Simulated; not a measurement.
# Si5C: rattling a relaxed structure

The cell was found from a structure generator's guess, not taken from experiment.

Computed with an electronic-structure code, DFT PBE, scalar-relativistic, plane waves, PAW. Plane waves to 420 eV, a k mesh through Γ of 12×12×10 on the computed 6-atom cell and Gaussian smearing (0.10 eV); collinear spin from starting moments 0.0 0.0 0.0 0.0 0.0 0.8 μB.

The cell below (6 atoms, space group P6/mmm (No. 191)) is relaxed within its symmetry.

```xyz
6
Lattice="4.6979 0.0000 0.0000 -2.3490 4.0685 0.0000 0.0000 0.0000 4.7349" Properties=species:S:1:pos:R:3 pbc="T T T"
Si    2.3490    0.0000    2.3675
Si    1.1745    2.0343    2.3675
Si   -1.1745    2.0343    2.3675
Si    0.0000    2.7124    0.0000
Si    2.3490    1.3562    0.0000
C     0.0000    0.0000    0.0000
```

For the test a repeat of it with 12 atoms (edges 4.70, 4.73, 8.14 Å) was strained at random (σ = 1.5 % a component), the atoms were moved at random (σ = 0.15 Å), and all was relaxed again on a coarse 6×6×4 mesh (in the run’s order of axes) with 0.20 eV smearing, with no symmetry imposed.

Task: What happens?

Result: It doesn't return. The energy falls by 971 meV/atom on that mesh, the volume changes by 0.8 %, and the end has space group P2_1 (No. 4) at a loose tolerance. Relaxed again on an 8×8×6 mesh with 0.10 eV smearing, the new structure lies 967 meV/atom below the first (mesh in the axes of the run's cell; the cell below is made exact in the group named). Space group P2_1 (No. 4), monoclinic, a = 5.370 Å, b = 4.878 Å, c = 6.961 Å, β = 90.1°. Around Si on its first site lie 5 Si at 2.41–2.52 Å and 1 Si at 2.73 Å; around Si on its second site lie 1 C at 1.92 Å and 4 Si at 2.41–2.57 Å; Si on its third site has 5 Si at 2.41–2.57 Å, 1 Si at 2.73 Å and 2 Si at 2.95–3.02 Å; C is surrounded by 4 Si at 1.89–1.92 Å; 2 more sites not described.

```cif
data_structure
_symmetry_space_group_name_H-M 'P2_1'
_symmetry_Int_Tables_number 4
_cell_length_a 5.3704
_cell_length_b 4.8780
_cell_length_c 6.9610
_cell_angle_alpha 90.000
_cell_angle_beta 90.088
_cell_angle_gamma 90.000
_cell_volume 182.35
loop_
_atom_site_label
_atom_site_type_symbol
_atom_site_symmetry_multiplicity
_atom_site_Wyckoff_symbol
_atom_site_fract_x
_atom_site_fract_y
_atom_site_fract_z
_atom_site_occupancy
Si1 Si 2 a 0.99776 0.76169 0.53191 1
Si2 Si 2 a 0.86949 0.38962 0.14995 1
Si3 Si 2 a 0.99259 0.88145 0.17946 1
Si4 Si 2 a 0.57284 0.70200 0.65941 1
Si5 Si 2 a 0.53536 0.82583 0.12817 1
C1 C 2 a 0.48434 0.93931 0.86727 1
```

Wall time of the runs, where recorded: PBE single point (12 atoms), 5.6 s; PBE cell relaxation (3 runs, 6 to 12 atoms), 97 s to 8.1 min each. They ran on one thread of AMD EPYC 9B45 (Zen 5). Launch command: `dft run input.yaml --threads 1 --pin off --max-ram 2560MiB --backend cpu --events-out ev --progress --plain --runs-dir out`. Each time covers all that its run computed. The hosts were shared, so the times are rough. The program was a development build.
